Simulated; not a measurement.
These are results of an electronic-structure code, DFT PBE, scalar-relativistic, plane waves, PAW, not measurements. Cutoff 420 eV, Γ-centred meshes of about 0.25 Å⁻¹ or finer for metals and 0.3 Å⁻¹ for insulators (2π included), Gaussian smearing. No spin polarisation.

Relaxed structures of ZnSe7, with energies over the first row. Coordination counts Se atoms around Zn (those within 1.25 times the shortest such distance or 1.15 times the sum of covalent radii; a plus sign parts nearer from farther groups; the shortest distance is added where it is long for a bond).

| # | form | sites | V (Å³/atom) | coordination | ΔE (meV/atom) |
| --- | --- | --- | --- | --- | --- |
| 1 | P3m1 | Zn 1a; Se 1a, 1b, 1b, 1a, 1b, 1c, 1c | 25.7 | Zn 3+1 | 0 |
| 2 | Pm-3m | Zn 1b; Se 3c, 1a, 3d | 21.9 | Zn 6 | 25 |

A further structure, relaxed alike:

```
Zn Se
1.0
     3.55710   -3.63321    0.00000
     3.55710    3.63321    0.00000
     0.00000    0.00000    7.01555
Zn Se
1 7
Direct
  0.50000 0.50000 0.00000
  0.23568 0.76432 0.50000
  0.76432 0.23568 0.50000
  0.00000 0.50000 0.22046
  0.50000 0.00000 0.77954
  0.00000 0.50000 0.77954
  0.50000 0.00000 0.22046
  0.00000 0.00000 0.00000
```

Q: Place it among the others.

A: It is the highest, 239 meV/atom above row 1, with space group Cmmm (No. 65) and 22.7 Å³/atom. Counting Se atoms around Zn, this cell has Zn 8+4 from 3.0 Å and row 1 has Zn 3+1. Zn has 8 Se at 2.98 Å and 4 Se at 3.56–3.63 Å; Se on a site of symmetry m2m is surrounded by 4 Se at 2.65 Å, 3 Se at 3.43–3.56 Å and 3 Se at 3.84–3.90 Å; Se on a site of symmetry 2 is surrounded by 2 Se at 2.65 Å, 2 Zn at 2.98 Å and 3 Se at 2.98–3.09 Å; Se on a site of symmetry mmm has 8 Se at 2.98 Å, 4 Zn at 3.56–3.63 Å and 4 Se at 3.90 Å.

For metals, differences of a few meV/atom aren't resolved. Weakly bound directions are ill-defined at this level, which has no dispersion term (P3m1), and this can change margins and order among such cells. With atoms moved at random, row 1 came back, yet its phonons dip to 23i cm⁻¹, so its stability is open. Other cells relaxed within their symmetry can be saddle points.

Wall-clock times, where recorded: PBE cell relaxation (3 runs, 8 atoms), 68 s to 4.7 min each on one thread; PBE phonon run, 26 min on 3 threads. They ran on Intel Xeon Platinum 8375C (Ice Lake). Launch command of the longest: `dft run input.yaml --threads 3 --pin off --max-ram 7680MiB --backend cpu --events-out ev --progress --plain --runs-dir out`. The times give a sense of scale, and aren't a controlled comparison. The hosts were shared with other jobs. The program was a development build.
